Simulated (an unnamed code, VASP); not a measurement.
## Al3Cu2: VASP beside the unnamed code

Contents of INCAR:

```
SYSTEM = Al3Cu2
PREC     = Accurate       ! precision mode
ENCUT    = 520            ! plane-wave cutoff, eV
EDIFF    = 1E-7           ! SCF threshold, eV
ISMEAR   = 0              ! smearing method
SIGMA    = 0.1            ! smearing width, eV
LREAL    = .FALSE.        ! projectors in reciprocal space
LASPH    = .TRUE.         ! aspherical terms in the spheres
NELM     = 60             ! most SCF steps
ALGO     = Fast           ! electronic algorithm
ISIF     = 2              ! what is computed and relaxed
LWAVE    = .FALSE.        ! write WAVECAR
LCHARG   = .FALSE.        ! write CHGCAR
GGA      = PE             ! functional
NBANDS   = 42             ! bands
```

Contents of KPOINTS:

```
Automatic mesh
0
G
  6 6 1
  0 0 0
```

The input POSCAR:

```
Al3Cu2
1.0
    2.7632697600      0.0000000000      0.0000000000
   -1.3816348800      2.3930618100      0.0000000000
    0.0000000000      0.0000000000     21.9012277500
Al Cu
6 4
Direct
    0.6666666700      0.3333333300      0.7000000000
    0.6666666700      0.3333333300      0.9000000000
    0.6666666700      0.3333333300      0.1000000000
    0.6666666700      0.3333333300      0.3000000000
    0.6666666700      0.3333333300      0.5000000000
    0.3333333300      0.6666666700      0.0000000000
    0.3333333300      0.6666666700      0.6000000000
    0.3333333300      0.6666666700      0.8000000000
    0.3333333300      0.6666666700      0.2000000000
    0.3333333300      0.6666666700      0.4000000000
```

Input for the unnamed code:

```yaml
crystal:
  lattice:
    - [2.76326976, 0.0, 0.0]
    - [-1.38163488, 2.39306181, 0.0]
    - [0.0, 0.0, 21.90122775]
  atoms:
    - { symbol: Al, position: [0.66666667, 0.33333333, 0.7] }
    - { symbol: Al, position: [0.66666667, 0.33333333, 0.9] }
    - { symbol: Al, position: [0.66666667, 0.33333333, 0.1] }
    - { symbol: Al, position: [0.66666667, 0.33333333, 0.3] }
    - { symbol: Al, position: [0.66666667, 0.33333333, 0.5] }
    - { symbol: Al, position: [0.33333333, 0.66666667, 0.0] }
    - { symbol: Cu, position: [0.33333333, 0.66666667, 0.6] }
    - { symbol: Cu, position: [0.33333333, 0.66666667, 0.8] }
    - { symbol: Cu, position: [0.33333333, 0.66666667, 0.2] }
    - { symbol: Cu, position: [0.33333333, 0.66666667, 0.4] }
basis:
  ecutwfc: 420
kpoints:
  mp_grid: { grid: [6, 6, 1] }
hamiltonian:
  xc: pbe
scf:
  occupations: { method: gaussian, width: 0.1 }
  lower_state_search: "off"
output:
  forces: true
  stress: true
  eigenvalues: true
```

Alike in both runs: task single point; functional PBE; k mesh 6 × 6 × 1; occupations gaussian, width 0.1 eV; no spin polarisation.

|  | VASP | unnamed code |
| --- | --- | --- |
| version | VASP 6.6.1 | unnamed code |
| potentials or method | VASP PAW PBE potentials, release 64 (Al, Cu) | scalar-relativistic, plane waves, PAW |
| plane-wave cutoff (eV) | 520 | 420 |
| valence electrons in the cell | 62 | 94 |

The unnamed code gave:

| Property | Result |
| --- | --- |
| gap on the k mesh at the Fermi level (eV) | none |
| pressure (GPa) | -1.4 |
| largest component of the traceless stress (GPa) | 6.63 |
| rms of the force components (eV/Å) | 0.222 |

Problem. Which values does VASP return?

Solution. gap on the k mesh at the Fermi level (eV): none; pressure (GPa): -1.2; largest component of the traceless stress (GPa): 6.55; rms of the force components (eV/Å): 0.219.

Atom by atom the forces differ by 0.004 eV/Å (rms over components). A gap of «none» marks a metal or a gap that the smearing closes. The two sets of potentials don't hold the same shells in valence.

Caveats: the k mesh is coarse (spacing up to 0.44 Å⁻¹), so the values aren't converged.

Cost of the runs:

- unnamed code: 5.3 s of wall time on 1 thread of an Arm Neoverse V2, started by `dft run input.yaml --threads 1 --pin off --max-ram 2560MiB --backend cpu --events-out ev --progress --plain --runs-dir out`.

Each run was timed once on a host shared with other jobs, which can slow it. A time includes anything else that the run computed. The unnamed code was a development build. These times show the scale of the cost.
